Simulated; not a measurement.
## Relaxing nickel (hcp)

All numbers below come from DFT, LDA (PW92), plane waves (420 eV) with PAW, scalar-relativistic. The PAW files were generated under PBE, with cores re-solved for the functional.

k-point mesh 14×14×8, Fermi-Dirac smearing 0.05 eV, starting moments 0.80 ×2 μB. Cell and atoms relax.

Starting structure:

```yaml
crystal:
  lattice:
    - [2.491755966, 0.0, 0.0]
    - [-1.245877983, 2.1579239666, 0.0]
    - [0.0, 0.0, 4.0690374925]
  atoms:
    - { symbol: Ni, position: [0.3333333333, 0.6666666667, 0.25], spin: 0.8 }
    - { symbol: Ni, position: [0.6666666667, 0.3333333333, 0.75], spin: 0.8 }
hamiltonian:
  xc: lda
  pseudopotentials:
    kind: paw
    paw:
      Ni: "pseudopotentials/Ni.paw"
basis:
  ecutwfc: 420
  fft_grid_basis: typed
kpoints:
  mp_grid: { grid: [14, 14, 8], shift: [0, 0, 0] }
magnetization:
  spin_polarized: true
scf:
  occupations: { method: fermi_dirac, width: 0.05 }
relax:
  max_steps: 60
  f_tol: 0.01
  cell: {}
```

**Question.** What cell does the relaxation end in?

**Answer.** P6_3/mmc (spin ignored) with a = 2.417 Å, c = 3.973 Å (c/a = 1.643); 10.05 Å³ per atom against 10.94 at the start (-8.1 %).

**Question.** How much energy does the relaxation gain?

**Answer.** 52.2 meV per atom.

Path of the relaxation (the plane waves are chosen anew near the end, which can shift the energy a little):

```csv
step,E − E(final) (meV/atom),V (Å³/atom),P (GPa),max force (eV/Å)
0,52.18,10.940,-17.24,0.000
1,12.07,10.464,-9.12,0.000
2,-0.09,9.975,2.00,0.000
3,-0.51,10.059,-0.15,0.000
4,-0.51,10.053,0.00,0.000
5,0.00,10.053,-0.02,0.000
```

**Question.** Which magnetic state does it end in?

**Answer.** ferromagnetic, net 0.56 μB per atom; moments 0.58 ×2 μB.

Run time: the run behind this (2 atoms in its input) took 19 s of wall time on 2 threads of Intel Xeon 6975P-C (Granite Rapids). The command was `dft run input.yaml --threads 2 --pin off --max-ram 5120MiB --backend cpu --events-out ev --progress --plain --runs-dir out`. The host was shared with other jobs. The program was a development build.
